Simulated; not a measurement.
Crystal: PtRh.

```
Rh Pt
1.0
     0.00000    2.58333    2.58333
     2.58333    0.00000    2.58333
     2.58333    2.58333    0.00000
Rh Pt
1 1
Direct
  0.50000 0.50000 0.50000
  0.00000 0.00000 0.00000
```

The cell was built by a generator and needn't be a form met in nature.

- Program: an electronic-structure code
- Task: relaxation of cell and atoms
- Functional: HF
- Potentials or basis: built-in PAW
- Cutoff: 420 eV (not typed: the program's choice for these potentials)
- k mesh: 5 × 5 × 5
- Occupations: fermi-dirac, width 0.05 eV
- Spin: no spin polarisation

At the start: volume 17.24 Å³/atom.

**Question.** Where does the relaxation end?

**Answer.** It ends after 6 steps and the volume is 18.72 Å³/atom (+8.6 %); space group Fm-3m (No. 225, to 0.05 Å).

Step by step:
```tsv
step	energy change (eV)	largest force (eV/Å)	volume (Å³)
1	0.0000	0.0000	34.48
2	-0.0737	0.0000	39.31
3	-0.1080	0.0000	37.75
4	-0.1092	0.0000	37.41
5	-0.1092	0.0000	37.44
6	-0.1121	0.0000	37.44
```

Final structure:
```xyz
2
Lattice="0.0000 2.6553 2.6553 2.6553 0.0000 2.6553 2.6553 2.6553 0.0000" Properties=species:S:1:pos:R:3 pbc="T T T"
Rh    2.6553    2.6553    2.6553
Pt    0.0000    0.0000    0.0000
```

Caveat: the k mesh is coarse (spacing up to 0.42 Å⁻¹), so the values aren't converged, least of all with exact exchange; the plane-wave basis is chosen anew once the cell has moved, so the energies of steps on either side of that aren't comparable; the PAW data sets come from PBE, with cores solved anew for the run's functional, which leaves a small shift of forces and pressure.

Time and hardware: the HF cell relaxation behind this (2 atoms in its input) took 66 s of wall time on one NVIDIA H100 GPU, with 2 threads of AMD EPYC 7R13 (Zen 3). The host was shared, and the program was a development build.
